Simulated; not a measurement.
Runs of the program on TePt. Symmetry: F-43m, No. 216, cubic system. The conventional cell has a = 6.490 Å, b = 6.490 Å, c = 6.490 Å, α = 90.00°, β = 90.00°, γ = 90.00°. Pt (site symmetry -43m) has 4 Te at 2.81 Å as nearest neighbours. Te (site symmetry -43m) has 4 Pt at 2.81 Å as nearest neighbours. Measurements of this composition are mostly on another form, of space group No. 166.

```csv
level,spin,U,k mesh,smearing,gap on the mesh (eV),pressure (GPa),moment (μB)
PBEsol+U,"collinear, random start",Pt d U = 7 eV,5 × 5 × 5,gaussian 0.05 eV,none,-12.2,0.00
PBEsol+U,"collinear, ferromagnetic start",Pt d U = 7 eV,5 × 5 × 5,gaussian 0.05 eV,none,-12.2,0.00
PBE,off,-,7 × 7 × 7,fermi-dirac 0.05 eV,none,-10.5,-
PBEsol+U,off,Pt d U = 6 eV,5 × 5 × 5,gaussian 0.05 eV,none,(a),-
```

Alike in all rows: task single point; potentials or basis all-electron LAPW, scalar-relativistic; cell as given; cutoff (eV) 255; basis error allowed 0.001 eV/atom.

Question: Estimate the missing entries.

Answer: (a) -12.4.

Caveats: the k mesh is thin for a metal, which can move the energy by tens of meV per atom (some runs); U is the effective U less J, on atomic orbitals that reach past the spheres (some runs); the U is typed as a test and isn't derived for this compound (some runs); the starting moments weren't kept (some runs); U without spin polarisation on a metal has little footing (some runs).

A k mesh can miss the band edges, and the runs leave out spin-orbit coupling on Pt, Te.

A gap of «none» marks a metal or a gap under the smearing width.

Wall times with 2 atoms in the input: PBE single point, 21 s; PBEsol+U single point (3 runs), 13 to 39 s each. They ran on one thread of Arm Neoverse V2. Launch command: `dft run input.yaml --threads 1 --pin off --max-ram 3072MiB --backend cpu --events-out ev --progress --plain --runs-dir out`. Each time covers all that its run computed. The hosts were shared, so the times are rough. The program was a development build.
